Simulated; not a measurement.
**Mg2Ge: a single-point run**

Wanted: a converged single-point run for Mg2Ge, and a check of what comes out. The structure is shown as the input types it.

Method: density functional or hybrid calculation with the settings of its input, plane waves (as first typed).

4 further runs of the same task are left out: 4 that didn't finish.

### 1 The structure to begin with

The structure is cubic, space group Fm-3m (No. 225). Conventional cell: a = 6.366 Å, b = 6.366 Å, c = 6.366 Å, α = 90.00°, β = 90.00°, γ = 90.00°. Ge (site symmetry m-3m) has 8 Mg at 2.76 Å as nearest neighbours. Around Mg (site symmetry -43m) lie 4 Ge at 2.76 Å.

Structure file:

```cif
data_structure
_symmetry_space_group_name_H-M 'Fm-3m'
_symmetry_Int_Tables_number 225
_cell_length_a 6.3662
_cell_length_b 6.3662
_cell_length_c 6.3662
_cell_angle_alpha 90.000
_cell_angle_beta 90.000
_cell_angle_gamma 90.000
_cell_volume 258.01
loop_
_atom_site_label
_atom_site_type_symbol
_atom_site_symmetry_multiplicity
_atom_site_Wyckoff_symbol
_atom_site_fract_x
_atom_site_fract_y
_atom_site_fract_z
_atom_site_occupancy
Ge1 Ge 4 a 0.00000 0.00000 0.00000 1
Mg1 Mg 8 c 0.25000 0.75000 0.75000 1
```

### 2 Input and run

File input.yaml:

```yaml
crystal:
  lattice:
    - [0.0, 3.183101237, 3.183101237]
    - [3.183101237, 0.0, 3.183101237]
    - [3.183101237, 3.183101237, 0.0]
  atoms:
    - { symbol: Ge, position: [0.0, 0.0, 0.0] }
    - { symbol: Mg, position: [0.25, 0.25, 0.25] }
    - { symbol: Mg, position: [0.75, 0.75, 0.75] }
kpoints:
  mp_grid: { grid: [6, 6, 6] }
hamiltonian:
  xc: pbe
scf:
  occupations: { method: fermi_dirac, width: 0.02 }
  n_extra_bands: 4
  max_iter: 100
output:
  forces: true
  stress: true
  eigenvalues: true
basis:
  ecutrho_ratio: 1
```

The run is started by

```
> dft run input.yaml --threads 4 --pin off --max-ram 3686MiB --backend cpu --events-out ev --progress --plain --runs-dir out
```

What happens when this is run?

This run ends as converged, with warnings (cutoff below recommended). It gives a pressure of 24 GPa, which is large; a structure far from rest gives such values too, whatever the setting.

Look at the input: basis.ecutrho_ratio is 1. The grid or cutoff for the density and potential is too coarse for the wavefunction basis: a density holds Fourier components up to twice the waves' wavevector.

The test: delete basis.ecutrho_ratio (the default then holds).

Of two timed runs behind this (inputs of 3 atoms), the shorter took 1.4 s of wall time and the longer 1.5 s, on 4 threads (processor not recorded). For example: PBE single point, 1.5 s. The program was a development build.
